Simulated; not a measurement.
# Which arrangement of a defect in corundum Al2O3 is lowest?

Calculated with an electronic-structure code (density functional theory, PAW, plane waves); no spin–orbit coupling unless a column names it. Supercell Al49O72, charge +1, a = 9.548 Å, b = 9.548 Å, c = 13.014 Å, α = 90.00°, β = 90.00°, γ = 120.00°, the single k point (¼, ¼, ¼) without its symmetry partners. All starts hold the same atoms, so total energies compare directly. Each was relaxed with PBEsol in a fixed cell; other functionals are single points on PBEsol atoms.

Starts (places in fractions of the cell):
- start 1: Al started at a second open point at (0.502, 0.478, 0.507)
- start 2: an added Al started as a split pair with an O atom at (0.680, 0.514, 0.583)

Q: Which start is likely to end lowest, and by about how much?

A: PBEsol: start 1, by 0.26 eV over the next; HSE06: start 1, by 0.16 eV over the next.

```
  start  PBEsol energy above the lowest (eV)  HSE06 energy above the lowest (eV)  moment (μB; PBEsol, HSE06)     nearest atoms at the end (Å)
start 1                                 0.00                                0.00                 0 (no spin)   O 1.92, O 1.99, O 2.01, O 2.05
start 2                                 0.26                                0.16                 0 (no spin)  O 1.75, O 1.75, O 1.75, Al 2.23
```

The functionals agree on the lowest. By HSE06 the Boltzmann weight of the second against the lowest is about 0.2 at 1000 K, before site counts and vibrations. In start 2 an atom moved over 1.2 Å, so the end is another structure than the start's name says. Two or more spare electrons ran without spin, so states with unpaired spins weren't tried; where they sit decides much of these differences.

Nearest atoms count from the first placed atom, else from the first vacant site. Each end is a point of small forces, not tested as a minimum, and a lower structure may exist that no start reached.

Time and hardware: 4 timed runs behind this (inputs of 121 atoms) took 18 s to 9.4 min of wall time each, on 7 to 8 threads of Arm Neoverse V2, plus one NVIDIA GB200 GPU for 2 of the runs. Among them: PBEsol relaxation, 4.7 min on 7 threads; HSE06 single point (2 runs), 22 s to 9.4 min each on 7 to 8 threads, plus one NVIDIA GB200 GPU for one of the runs. The times give a sense of scale, and aren't a controlled comparison. The hosts were shared, so the times are rough. The program was a development build.
